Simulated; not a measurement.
**Relaxing strontium (hcp)**

Theory: DFT, revPBE, plane waves (420 eV) with PAW, scalar-relativistic. The PAW files were generated under PBE, with cores re-solved for the functional.

k-point mesh 9×9×5, Fermi-Dirac smearing 0.1 eV, no spin polarisation. Cell and atoms relax.

Starting structure:

```
Sr
1.0
     4.30253    0.00000    0.00000
    -2.15126    3.72610    0.00000
     0.00000    0.00000    7.02603
Sr
2
Direct
  0.33333 0.66667 0.25000
  0.66667 0.33333 0.75000
```

Problem. What cell does the relaxation end in?

Solution. P6_3/mmc with a = 4.338 Å, c = 7.110 Å (c/a = 1.639); 57.93 Å³ per atom against 56.32 at the start (2.9 %).

Problem. How much energy does the relaxation gain?

Solution. 1.7 meV per atom.

Run time: the revPBE relaxation behind this (2 atoms in its input) took 2.8 s (wall time) on 2 threads (processor not recorded). The program was a development build.
